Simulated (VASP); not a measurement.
The system is Te2Pt.

```
Te Pt
1.0
     0.00000    4.67335    4.67335
     4.67335    0.00000    4.67335
     4.67335    4.67335    0.00000
Te Pt
4 2
Direct
  0.62500 0.62500 0.62500
  0.62500 0.62500 0.12500
  0.62500 0.12500 0.62500
  0.12500 0.62500 0.62500
  0.25000 0.25000 0.25000
  0.00000 0.00000 0.00000
```

The cell was built by a generator and needn't be a form met in nature.

```yaml
Program: VASP 6.6.1
Task: relaxation of cell and atoms
Functional: PBE
Potentials_or_basis: VASP PAW PBE potentials, release 64 (Te, Pt)
Cutoff: 520 eV
k_mesh: 3 × 3 × 3
Occupations: gaussian, width 0.15 eV
Spin: no spin polarisation
```

At the start: pressure -7.3 GPa; volume 34.02 Å³/atom.

Q: Where does the relaxation end?

A: Over 3 steps the energy falls by 220.5 meV/atom and the volume is 26.60 Å³/atom (-21.8 %); space group Fd-3m (No. 227, to 0.05 Å).

The path:
```
step  energy change (eV)  largest force (eV/Å)  pressure (GPa)  volume (Å³)
   1              0.0000                0.0000           -7.31       204.13
   2             -1.3172                0.0000           -0.72       161.62
   3             -1.3228                0.0000           -0.40       159.58
```

Final structure:
```cif
data_structure
_symmetry_space_group_name_H-M 'P 1'
_symmetry_Int_Tables_number 1
_cell_length_a 6.0884
_cell_length_b 6.0884
_cell_length_c 6.0884
_cell_angle_alpha 60.000
_cell_angle_beta 60.000
_cell_angle_gamma 60.000
_cell_volume 159.58
loop_
_atom_site_label
_atom_site_type_symbol
_atom_site_fract_x
_atom_site_fract_y
_atom_site_fract_z
_atom_site_occupancy
Te1 Te 0.62500 0.62500 0.62500 1
Te2 Te 0.62500 0.62500 0.12500 1
Te3 Te 0.62500 0.12500 0.62500 1
Te4 Te 0.12500 0.62500 0.62500 1
Pt1 Pt 0.25000 0.25000 0.25000 1
Pt2 Pt 0.00000 0.00000 0.00000 1
```

Caveat: the k mesh is coarse (spacing up to 0.39 Å⁻¹), so the values aren't converged; the volume moved by over 15 % at a fixed basis, so the end points are rough.

The PBE cell relaxation behind this (6 atoms in its input) took 18 s on 2 MPI ranks of AMD EPYC 9R45 (Zen 5). The command was `mpirun -np 2 vasp_std > vasp.out`. The host was shared with other jobs, which can slow a run.
